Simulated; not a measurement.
Level of theory: DFT PBE, scalar-relativistic, plane waves, PAW. Settings: cutoff 420 eV, Γ-centred meshes spaced at most about 0.3 Å⁻¹, and about 0.25 Å⁻¹ or finer for metals (2π included), Gaussian smearing. No spin polarisation.

Temperature and zero-point effects are left out.

**Question.** Order these relaxed structures of In3Cl by energy, lowest first, with the energy over the lowest of them.
A.

```
CELL_PARAMETERS angstrom
4.84255 0.00000 0.00000
0.00000 4.84255 0.00000
0.00000 0.00000 4.84255
ATOMIC_POSITIONS crystal
In 0.00000 0.50000 0.50000
In 0.50000 0.00000 0.50000
In 0.50000 0.50000 0.00000
Cl 0.00000 0.00000 0.00000
```

B.

```
CELL_PARAMETERS angstrom
0.00000 3.79569 3.79569
3.79569 0.00000 3.79569
3.79569 3.79569 0.00000
ATOMIC_POSITIONS crystal
In 0.50000 0.50000 0.50000
In 0.25000 0.25000 0.25000
In 0.75000 0.75000 0.75000
Cl 0.00000 0.00000 0.00000
```

C.

```
CELL_PARAMETERS angstrom
6.62704 0.00000 0.00000
-3.31352 5.73918 0.00000
0.00000 0.00000 6.03636
ATOMIC_POSITIONS crystal
In 0.33318 0.16659 0.75000
In 0.83341 0.16659 0.75000
In 0.83341 0.66682 0.75000
In 0.66682 0.83341 0.25000
In 0.16659 0.83341 0.25000
In 0.16659 0.33318 0.25000
Cl 0.66667 0.33333 0.25000
Cl 0.33333 0.66667 0.75000
```

D.

```
CELL_PARAMETERS angstrom
5.61941 0.00000 0.00000
0.00000 5.61941 0.00000
0.00000 0.00000 3.44914
ATOMIC_POSITIONS crystal
In 0.00000 0.50000 0.50000
In 0.50000 0.00000 0.50000
In 0.50000 0.50000 0.00000
Cl 0.00000 0.00000 0.00000
```

**Answer.** D (0 meV/atom), C (85 meV/atom), A (106 meV/atom), B (125 meV/atom). Forms: D P4/mmm; C P6_3/mmc; A Pm-3m; B BiF3 (D0_3) type, Fm-3m. Counting In atoms around Cl (those within 1.25 times the shortest such distance or 1.15 times the sum of covalent radii; a plus sign parts nearer from farther groups; the shortest distance is added where it is long for a bond): D has Cl 8+4 from 3.3 Å; C has Cl 12 from 3.3 Å; A has Cl 12 from 3.4 Å; B has Cl 8+6 from 3.3 Å. Origin: A, B and D, invented; C, reached from a Materials Project cell.

The k mesh leaves some 4 meV/atom of noise in the energy of each metallic cell. Cells relaxed within their symmetry can be saddle points. Some candidate types were left out of the draw beforehand, so a known form may be missing.
